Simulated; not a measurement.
Theory: DFT PBE, scalar-relativistic, plane waves, PAW. Cutoff 420 eV, Γ-centred meshes of about 0.25 Å⁻¹ or finer for metals and 0.3 Å⁻¹ for insulators (2π included), Gaussian smearing. No spin polarisation.

All energies are static (0 K, no zero-point motion).

Compare these two cells of ZrNb2N3, each relaxed at this level.

A.

```cif
data_structure
_symmetry_space_group_name_H-M 'P-6m2'
_symmetry_Int_Tables_number 187
_cell_length_a 3.0107
_cell_length_b 3.0107
_cell_length_c 8.6957
_cell_angle_alpha 90.000
_cell_angle_beta 90.000
_cell_angle_gamma 120.000
_cell_volume 68.26
loop_
_atom_site_label
_atom_site_type_symbol
_atom_site_symmetry_multiplicity
_atom_site_Wyckoff_symbol
_atom_site_fract_x
_atom_site_fract_y
_atom_site_fract_z
_atom_site_occupancy
Zr1 Zr 1 a 0.00000 0.00000 0.00000 1
Nb1 Nb 2 g 0.00000 0.00000 0.33508 1
N1 N 2 h 0.33333 0.66667 0.17625 1
N2 N 1 d 0.33333 0.66667 0.50000 1
```

B.

```cif
data_structure
_symmetry_space_group_name_H-M 'Immm'
_symmetry_Int_Tables_number 71
_cell_length_a 3.1528
_cell_length_b 4.4654
_cell_length_c 9.5932
_cell_angle_alpha 90.000
_cell_angle_beta 90.000
_cell_angle_gamma 90.000
_cell_volume 135.06
loop_
_atom_site_label
_atom_site_type_symbol
_atom_site_symmetry_multiplicity
_atom_site_Wyckoff_symbol
_atom_site_fract_x
_atom_site_fract_y
_atom_site_fract_z
_atom_site_occupancy
Zr1 Zr 2 a 0.00000 0.00000 0.00000 1
Nb1 Nb 4 i 0.00000 0.00000 0.67550 1
N1 N 4 j 0.50000 0.00000 0.83609 1
N2 N 2 d 0.00000 0.50000 0.00000 1
```

Question: Which would you expect to be lower, and how large is the difference?

Answer: B is lower, by 31 meV/atom. A has Zr and Nb ordered on tungsten carbide sites, space group P-6m2 (No. 187), 11.4 Å³/atom and no gap on its mesh; B has Zr and Nb ordered on rock salt sites, space group Immm (No. 71), 11.3 Å³/atom and no gap. Counting N atoms around Nb and Zr (those within 1.25 times the shortest such distance or 1.15 times the sum of covalent radii, 1.27 where that leaves under three), A and B both have Zr 6, Nb 6. Both come from trial cells of a structure search, whose lowest cell (R-3m, 11.2 Å³/atom) lies 39 meV/atom below the lower of the two.

Cells relaxed within their symmetry can be saddle points. Some candidate types were left out of the draw beforehand, so a known form may be missing.

Cost: 3 of the runs behind this (PBE cell relaxation; inputs of 6 atoms) took 1.7 to 5.3 min of wall time each, on one thread of Arm Neoverse V1. Launch command: `dft run input.yaml --threads 1 --pin off --max-ram 2560MiB --backend cpu --events-out ev --progress --plain --runs-dir out`. The hosts were shared, so the times are rough. The program was a development build.
